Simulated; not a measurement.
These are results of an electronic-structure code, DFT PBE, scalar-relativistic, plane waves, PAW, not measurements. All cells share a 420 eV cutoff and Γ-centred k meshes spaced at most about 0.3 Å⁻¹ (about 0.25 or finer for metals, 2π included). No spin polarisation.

All energies are static (0 K, no zero-point motion).

Two relaxed structures of Ge₅Pd:

A.

```
Ge Pd
1.0
     3.02354    0.00000    0.00000
    -1.51177    2.61847    0.00000
     0.00000    0.00000   13.99457
Ge Pd
5 1
Direct
  0.66667 0.33333 0.85422
  0.00000 0.00000 0.67679
  0.66667 0.33333 0.50000
  0.00000 0.00000 0.32321
  0.66667 0.33333 0.14578
  0.00000 0.00000 0.00000
```

B.

```
Ge Pd
1.0
     5.15200    0.00000    0.00000
    -2.57600    4.46176    0.00000
     0.00000    0.00000    5.27444
Ge Pd
5 1
Direct
  0.00000 0.50000 0.50000
  0.50000 0.50000 0.50000
  0.33333 0.66667 0.00000
  0.50000 0.00000 0.50000
  0.66667 0.33333 0.00000
  0.00000 0.00000 0.00000
```

Problem. Which would you expect to be lower, and how large is the difference?

Solution. A is lower, by 259 meV/atom. A has Ge and Pd ordered on hcp sites, space group P-6m2 (No. 187), 18.5 Å³/atom and no gap on its mesh; B has space group P6/mmm (No. 191), 20.2 Å³/atom and no gap. Counting Ge atoms around Pd (those within 1.25 times the shortest such distance or 1.15 times the sum of covalent radii; a plus sign parts nearer from farther groups), A has Pd 6 and B has Pd 6+12. B holds Ge–Ge nets (shortest 2.58 Å); in A the shortest Ge–Ge distance is 3.02 Å. The denser one is the lower, and pressure would at first widen the difference. Even the lower one lies +0.14 eV/atom against the reference forms of the elements (uncorrected), so neither is stable at this level. In A, Ge on a site of symmetry 3m has 3 Pd at 2.69 Å and 9 Ge at 3.02–3.04 Å; Ge on a second site of symmetry 3m is surrounded by 12 Ge at 3.02–3.04 Å; around Pd lie 6 Ge at 2.69 Å and 6 Pd at 3.02 Å; 1 more site not described. In B, Ge on a site of symmetry mmm is surrounded by 4 Ge at 2.58 Å and 4 Ge at 3.03 Å; Ge on a site of symmetry -6m2 is surrounded by 9 Ge at 2.97–3.03 Å and 3 Pd at 2.97 Å; around Pd lie 6 Ge at 2.97 Å and 12 Ge at 3.69 Å. Both come from invented guesses. The lowest form computed isn't among them: it has space group P6/mmm (No. 191), 18.2 Å³/atom and lies 66 meV/atom below the best shown.

Cells relaxed within their symmetry can be saddle points. Some structure types and database cells were kept out of the candidates from the start, so a known form may be missing.
